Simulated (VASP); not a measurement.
**HgSe: single point with PBE**

Crystal: HgSe.

```
Hg Se
1.0
     4.36684    0.00000    0.00000
    -2.18342    3.78179    0.00000
     0.00000    0.00000    9.91067
Hg Se
3 3
Direct
  0.00000 0.50000 0.33333
  0.50000 0.00000 0.00000
  0.50000 0.50000 0.66667
  0.50000 0.50000 0.16667
  0.00000 0.50000 0.83333
  0.50000 0.00000 0.50000
```

The cell was built by a generator and needn't be a form met in nature.

```json
{
 "Program": "VASP 6.6.1",
 "Task": "single point",
 "Functional": "PBE",
 "Potentials or basis": "VASP PAW PBE potentials, release 64 (Hg, Se)",
 "Cutoff": "520 eV",
 "k mesh": "12 × 12 × 4",
 "Occupations": "gaussian, width 0.1 eV",
 "Spin": "no spin polarisation",
 "Dipole correction": "no",
 "Further INCAR settings": "ALGO = Fast; EDIFF = 1e-07; NBANDS = 36"
}
```

```
Pressure               : 0.2 GPa
Band gap on the k mesh : none (metal or under the smearing width)
```

Levels at points of the mesh, in eV from the Fermi level:
```csv
k point,band 24,band 25,band 26,band 27,band 28,band 29,band 30,band 31
"(0.00, 0.00, 0.00)",-0.76,-0.66,-0.37,-0.37,-0.20,2.23,2.23,4.44
"(0.50, 0.00, 0.00)",-1.40,-1.37,-0.98,-0.96,1.50,1.69,1.78,3.63
"(0.00, 0.00, 0.50)",-0.71,-0.71,-0.71,0.23,0.97,0.97,2.99,3.42
"(0.50, 0.00, 0.50)",-1.47,-1.26,-1.25,-1.14,0.62,2.29,2.58,3.54
```

It took 3.7 min on 1 thread of AMD EPYC 9R45 (Zen 5) (shared host), peak memory 0.41 GiB.

Spin-orbit coupling is left out, which matters for the levels of Hg.
